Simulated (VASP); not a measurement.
Runs of VASP 6.6.1 on Ti2C. The structure is tetragonal, space group P4/mmm (No. 123). Conventional cell: a = 3.057 Å, b = 3.057 Å, c = 4.199 Å, α = 90.00°, β = 90.00°, γ = 90.00°. Ti (site symmetry 4/mmm) is surrounded by 2 C at 2.10 Å. Ti (site symmetry 4/mmm) is surrounded by 4 C at 2.16 Å. C (site symmetry 4/mmm) has 6 Ti at 2.10 to 2.16 Å as nearest neighbours. The cell was built by a generator and needn't be a form met in nature.

| task | cell | k mesh | cutoff (eV) | mesh quality | gap on the mesh (eV) | pressure (GPa) |
| --- | --- | --- | --- | --- | --- | --- |
| relaxation of cell and atoms | relaxed from: ordered vacancies on the anion sites of rock salt (P4/mmm, No. 123) | 6 × 6 × 4 | 600 | not flagged | none | 0.2 |
| single point | ordered vacancies on the anion sites of rock salt (P4/mmm, No. 123) | 6 × 6 × 4 | 520 | not flagged | none | -11.4 |
| single point | as given | 16 × 16 × 12 | 520 | not flagged | none | (a) |
| single point | ordered vacancies on the anion sites of rock salt (P4/mmm, No. 123) | 6 × 6 × 4 | 520 | coarse | none | 0.1 |

Alike in all rows: level PBE; potentials or basis VASP PAW PBE potentials, release 64 (Ti_sv, C); no spin polarisation; smearing gaussian 0.1 eV.

**Question.** Fill in the values left out.

**Answer.** (a) 0.0.

Caveats: some runs use coarse meshes.

A gap of «none» marks a metal or a gap under the smearing width.

Wall times with 3 atoms in the input: PBE single point (3 runs), 14 s to 5 min each; PBE cell relaxation, 3.1 min. They ran on one MPI rank of Intel Xeon Platinum 8488C (Sapphire Rapids). Launch command: `mpirun -np 1 vasp_std > vasp.out`. Each time covers all that its run computed. The hosts were shared with other jobs, which can slow a run.
